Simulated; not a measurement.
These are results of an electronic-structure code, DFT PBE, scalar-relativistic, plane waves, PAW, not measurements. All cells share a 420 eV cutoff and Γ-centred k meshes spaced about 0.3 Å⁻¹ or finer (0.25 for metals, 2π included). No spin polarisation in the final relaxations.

Temperature and zero-point effects are left out. All come from trial cells, and lower structures may exist.

Problem. These unrelaxed guesses for Mg₂Ga₂O₃ are each relaxed within their symmetry. Order them by the energy at which they end, lowest first.
A.

```cif
data_structure
_symmetry_space_group_name_H-M 'Cmmm'
_symmetry_Int_Tables_number 65
_cell_length_a 6.5265
_cell_length_b 9.2298
_cell_length_c 3.2632
_cell_angle_alpha 90.000
_cell_angle_beta 90.000
_cell_angle_gamma 90.000
_cell_volume 196.57
loop_
_atom_site_label
_atom_site_type_symbol
_atom_site_symmetry_multiplicity
_atom_site_Wyckoff_symbol
_atom_site_fract_x
_atom_site_fract_y
_atom_site_fract_z
_atom_site_occupancy
Mg1 Mg 4 j 0.50000 0.75000 0.50000 1
Ga1 Ga 4 g 0.75000 0.00000 0.00000 1
O1 O 4 e 0.25000 0.25000 0.00000 1
O2 O 2 c 0.50000 0.00000 0.50000 1
```

B.

```cif
data_structure
_symmetry_space_group_name_H-M 'P-3m1'
_symmetry_Int_Tables_number 164
_cell_length_a 3.3510
_cell_length_b 3.3510
_cell_length_c 8.3748
_cell_angle_alpha 90.000
_cell_angle_beta 90.000
_cell_angle_gamma 120.000
_cell_volume 81.44
loop_
_atom_site_label
_atom_site_type_symbol
_atom_site_symmetry_multiplicity
_atom_site_Wyckoff_symbol
_atom_site_fract_x
_atom_site_fract_y
_atom_site_fract_z
_atom_site_occupancy
Mg1 Mg 2 d 0.66667 0.33333 0.83990 1
Ga1 Ga 2 d 0.33333 0.66667 0.56660 1
O1 O 2 d 0.33333 0.66667 0.69490 1
O2 O 1 a 0.00000 0.00000 0.00000 1
```

Solution. B (ends in P-3m1, 0 meV/atom), A (ends in Cmmm, 170 meV/atom).

The P-3m1 cell has imaginary phonons, to 103i cm⁻¹ on its k mesh, which in a cell without a gap can be an artefact. Without a clear test, and held by symmetry: Cmmm. Some candidate types were left out of the draw beforehand, so a known form may be missing.

Time and hardware: 4 of the runs behind this (PBE cell relaxation; inputs of 7 atoms) took 10 to 74 s of wall time each, on one thread of Intel Xeon 6975P-C (Granite Rapids). Launch command: `dft run input.yaml --threads 1 --pin off --max-ram 2560MiB --backend cpu --events-out ev --progress --plain --runs-dir out`. The hosts were shared, and the program was a development build.
